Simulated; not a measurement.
# SnO: a single-point run

Wanted: a converged single-point run for SnO, and a check of what comes out. The structure is shown as the input types it. The cell is built on a prototype (CsCl type) and needn't be the phase found in nature.

Computed with an electronic-structure code (density functional or hybrid calculation with the settings of its input, plane waves (as first typed), unless a step's input says otherwise).

1 further run of the same task is left out (for a known fault of the program).

## (1) The structure to begin with

Symmetry: Pm-3m, No. 221, cubic system. The conventional cell has a = 3.103 Å, b = 3.103 Å, c = 3.103 Å, α = 90.00°, β = 90.00°, γ = 90.00°. Around Sn (site symmetry m-3m) lie 8 O at 2.69 Å. Around O (site symmetry m-3m) lie 8 Sn at 2.69 Å.

Coordinates:

```xyz
2
Lattice="3.1034 0.0000 0.0000 0.0000 3.1034 0.0000 0.0000 0.0000 3.1034" Properties=species:S:1:pos:R:3 pbc="T T T"
Sn    0.0000    0.0000    0.0000
O     1.5517    1.5517    1.5517
```

## (2) Input and run

Input file input.yaml:

```yaml
crystal:
  lattice:
    - [3.1034067823, 0.0, 0.0]
    - [0.0, 3.1034067823, 0.0]
    - [0.0, 0.0, 3.1034067823]
  atoms:
    - { symbol: Sn, position: [0.0, 0.0, 0.0] }
    - { symbol: O, position: [0.5, 0.5, 0.5] }
kpoints:
  mp_grid: { grid: [6, 6, 6] }
hamiltonian:
  xc: pbe
scf:
  occupations: { method: fixed }
  n_extra_bands: 4
  convergence: { dr2_threshold: 0.01 }
  max_iter: 66
output:
  forces: true
  stress: true
  eigenvalues: true
```

Run with:

```console
$ dft run input.yaml --threads 4 --pin off --max-ram 3686MiB --backend cpu --events-out ev --progress --plain --runs-dir out
```

**Question.** How will this run end, and is anything wrong with its input?

The program finished normally, with warnings (force scf threshold loose, stress scf threshold loose). Its log warns: «scf.convergence.dr2_threshold = 1e-2 eV is looser than this run's default, which is 1e-7 eV or tighter. The error in the forces grows as the threshold's square root ...»

The threshold asked is loose, but the program put off the close and ended at dr2 = 3.0e-9, so little accuracy was lost here.

The test: delete scf.convergence.dr2_threshold (the default then holds).

Cost: of two timed runs behind this (inputs of 2 atoms), the shorter took 0.32 s of wall time and the longer 0.33 s, on 4 threads (processor not recorded). Among them: PBE single point, 0.32 s. The program was a development build.
